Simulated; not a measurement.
This input for rocksalt-structured YSe was spoiled on purpose:

```yaml
crystal:
  lattice:
    - [0.0, 2.8849177725, 2.8849177725]
    - [2.8849177725, 0.0, 2.8849177725]
    - [2.8849177725, 2.8849177725, 0.0]
  atoms:
    - { symbol: "Y", position: [0.5, 0.5, 0.5] }
    - { symbol: Se, position: [0.0, 0.0, 0.0] }
basis:
  ecutwfc: 420
  ecutrho_ratio: 4
kpoints:
  mp_grid: { grid: [10, 10, 10] }
hamiltonian:
  xc: pbe
scf:
  max_iter: 75
output:
  forces: true
  stress: true
```

Launched as:
```sh
dft run input.yaml --threads 2 --pin off --max-ram 2662MiB --backend cpu --events-out ev --progress --plain --runs-dir out
```

What is wrong with it?

No occupation method. Against the sound input: scf.occupations: {"method": "gaussian", "width": 0.05} → null (the cap on iterations is only a precaution).

What the program printed:

```
Error: YAML parse error: `scf.occupations.method` is required: fixed only where the cell keeps a band gap throughout the run, explicit beside scf.occupations.values (under evaluate: without them), else a smearing such as fermi_dirac (scf.occupations.width is optional; its entry in the input reference gives the default)
```

The input was refused before any iteration. It ran for 0.03 s on 2 threads of Intel(R) Xeon(R) Processor @ 2.70GHz, with other jobs on the host, peak memory 0.027 GiB. The run before the change (PBE, 420 eV, 10×10×10 mesh) gave:

| run | P (GPa) | gap on the mesh (eV) | cell moment (μB) | largest force component (eV/Å) |
| --- | --- | --- | --- | --- |
| sound | 0.0 | metal | – | 0.000 |

The start was a prototype's sites filled with these elements; the Crystallography Open Database holds the compound in this structure.

Of that run: The cell is a metal with an odd number of electrons, and spin polarisation wasn't tried.
